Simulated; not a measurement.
## Ag2HgI4, a known structure type with other elements, at an estimated volume

```
Hg Ag I
1.0
     6.11421    0.00000    0.00000
     0.00000    6.11421    0.00000
     0.00000    0.00000    6.16952
Hg Ag I
1 2 4
Direct
  0.00000 0.00000 0.00000
  0.00000 0.50000 0.50000
  0.50000 0.00000 0.50000
  0.25500 0.25500 0.27500
  0.25500 0.74500 0.72500
  0.74500 0.74500 0.27500
  0.74500 0.25500 0.72500
```

Level: r2SCAN, no spin polarisation; 500 eV; 4×4×4 Γ-centred mesh; fermi-dirac occupations (width 0.1 eV); the program, fixed geometry.

**Question.** Where is the largest force?

**Answer.** The largest is on I4 (and as large on other atoms): 2.02 eV/Å, components (0.33, 0.33, -1.96). It makes 122° with the line to a nearest neighbour, Ag2 at 2.57 Å.

**Question.** Describe some of the short contacts.

**Answer.** Ag–I at 2.57 Å: least valence density 0.49 e/Å³ and ELF 0.27 there. Hg–I at 2.78 Å: least valence density 0.39 e/Å³ and ELF 0.31 there. Both are smooth PAW fields, read partly inside the augmentation spheres.

**Question.** Which orbitals make up the band edges?

**Answer.** Within 0.7 eV of the edges, the states project mainly on I p (73 %) and Ag d (23 %) below the gap and on Hg s (47 %) and I p (37 %) above it.

**Question.** Is the cell too large or too small?

**Answer.** The pressure is 10.0 GPa (compression positive), so with the atoms held at these fractions the cell would first expand; the forces are large, so a full relaxation may end otherwise. The principal stresses 9.2, 10.4, 10.4 GPa differ, so its shape would change too.

**Question.** Which element gives electrons and which takes them?

**Answer.** Bader charges in e: Ag +0.22, Hg +0.42, I -0.21. In the mean Hg gives up most and I takes most.

**Question.** Is it stable against the elements?

**Answer.** -0.08 eV an atom against the elements' usual phases (free molecules for gases, crystals otherwise, with no correction for O₂ or N₂), so it is bound against them; other compounds may still compete. Relaxing would lower it.

**Question.** What is the band gap?

**Answer.** The gap is 0.84 eV, indirect (the least direct gap found is 0.98 eV). A semilocal functional usually gives too small a gap.

Origin: a known structure type with other elements, at an estimated volume, so it need not be a known compound. Caveats: no spin-orbit coupling, which can shift this gap by tenths of an eV; atoms or cell far from equilibrium.

The run behind this (7 atoms in its input) took 3.9 min of wall time on one thread (processor not recorded). The program was a development build.
